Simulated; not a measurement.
Theory: DFT PBE, scalar-relativistic, plane waves, PAW. Settings: cutoff 420 eV, Γ-centred meshes spaced at most about 0.3 Å⁻¹, and about 0.25 Å⁻¹ or finer for metals (2π included), Gaussian smearing. No spin polarisation.

Temperature and zero-point effects are left out.

Two forms of ZnSn2N3 were relaxed alike.

A.

```cif
data_structure
_symmetry_space_group_name_H-M 'Cmc2_1'
_symmetry_Int_Tables_number 36
_cell_length_a 10.4136
_cell_length_b 6.0177
_cell_length_c 5.7700
_cell_angle_alpha 90.000
_cell_angle_beta 90.000
_cell_angle_gamma 90.000
_cell_volume 361.59
loop_
_atom_site_label
_atom_site_type_symbol
_atom_site_symmetry_multiplicity
_atom_site_Wyckoff_symbol
_atom_site_fract_x
_atom_site_fract_y
_atom_site_fract_z
_atom_site_occupancy
Zn1 Zn 4 a 0.50000 0.83959 0.99165 1
Sn1 Sn 8 b 0.33697 0.32757 0.99891 1
N1 N 8 b 0.33595 0.33256 0.62089 1
N2 N 4 a 0.50000 0.15815 0.12874 1
```

B.

```cif
data_structure
_symmetry_space_group_name_H-M 'R3m:H'
_symmetry_Int_Tables_number 160
_cell_length_a 3.3495
_cell_length_b 3.3495
_cell_length_c 24.7656
_cell_angle_alpha 90.000
_cell_angle_beta 90.000
_cell_angle_gamma 120.000
_cell_volume 240.62
loop_
_atom_site_label
_atom_site_type_symbol
_atom_site_symmetry_multiplicity
_atom_site_Wyckoff_symbol
_atom_site_fract_x
_atom_site_fract_y
_atom_site_fract_z
_atom_site_occupancy
Zn1 Zn 3 a 0.66667 0.33333 0.20592 1
Sn1 Sn 3 a 0.33333 0.66667 0.08736 1
Sn2 Sn 3 a 0.33333 0.66667 0.30457 1
N1 N 3 a 0.00000 0.00000 0.02600 1
N2 N 3 a 0.66667 0.33333 0.12666 1
N3 N 3 a 0.00000 0.00000 0.24923 1
```

**Question.** Which form is favoured at zero pressure, and by what margin per atom?

**Answer.** A is lower, by 125 meV/atom. A has Zn and Sn ordered on wurtzite sites, space group Cmc2_1 (No. 36), 15.1 Å³/atom and no gap on its mesh; B has space group R3m (No. 160), 13.4 Å³/atom and no gap. Counting N atoms around Sn and Zn (those within 1.25 times the shortest such distance or 1.15 times the sum of covalent radii; a plus sign parts nearer from farther groups; a slash parts the counts of unlike sites), A has Zn 4, Sn 4 and B has Zn 1+3, Sn 3+3/6. The lower one is the more open, so pressure narrows the difference. Even the lower one lies +0.25 eV/atom against the reference forms of the elements (uncorrected), so neither is stable at this level. In A, around Zn lie 4 N at 2.07–2.13 Å; Sn is surrounded by 4 N at 2.12–2.18 Å; N on a site of symmetry 1 is surrounded by 1 Zn at 2.13 Å and 3 Sn at 2.16–2.18 Å; 1 more site not described. In B, Zn is surrounded by 1 N at 1.96 Å and 3 N at 2.21 Å; around Sn on its first site lie 3 N at 2.16 Å and 3 N at 2.46 Å; around N on its first site lie 6 Sn at 2.36–2.46 Å; 3 more sites not described. Both come from invented guesses. The lowest form computed isn't among them: it has Zn and Sn ordered on zinc blende sites, space group Imm2 (No. 44), 15.1 Å³/atom and lies 5 meV/atom below the best shown.

In R3m an odd number of electrons in the primitive cell allows no gap without spin; a larger cell or a magnetic state could open one. Cells relaxed within their symmetry can be saddle points. Some structure types and database cells were kept out of the candidates from the start, so a known form may be missing.
